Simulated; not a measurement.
## Structure optimisation: lithium, omega (AlB2-type)

Level of theory: DFT, LDA (PW92), plane waves (420 eV) with PAW, scalar-relativistic. The PAW files were generated under PBE, with cores re-solved for the functional.

k-point mesh 7×7×10, Fermi-Dirac smearing 0.1 eV, no spin polarisation. Cell and atoms relax.

Starting structure:

```
Li
1.0
     4.96121    0.00000    0.00000
    -2.48060    4.29653    0.00000
     0.00000    0.00000    3.04122
Li
3
Direct
  0.00000 0.00000 0.00000
  0.33333 0.66667 0.50000
  0.66667 0.33333 0.50000
```

Q: What cell does the relaxation end in?

A: P6/mmm with a = 4.828 Å, c = 2.818 Å (c/a = 0.584); 18.97 Å³ per atom against 21.61 at the start (-12.2 %).

Q: How much energy does the relaxation gain?

A: 16.0 meV per atom.

Path of the relaxation (the plane waves are chosen anew near the end, which can shift the energy a little):

```
step  E − E(final) (meV/atom)  V (Å³/atom)  P (GPa)  max force (eV/Å)
   0                    16.00       21.609    -1.49             0.000
   1                     4.28       20.246    -0.83             0.000
   2                     0.26       18.677     0.25             0.000
   3                    -0.07       18.968     0.02             0.000
   4                     0.00       18.968     0.02             0.000
```

Run time: the run behind this (3 atoms in its input) took 3.1 s of wall time on 2 threads of Arm Neoverse V2. Launch command: `dft run input.yaml --threads 2 --pin off --max-ram 5120MiB --backend cpu --events-out ev --progress --plain --runs-dir out`. The host was shared, and the program was a development build.
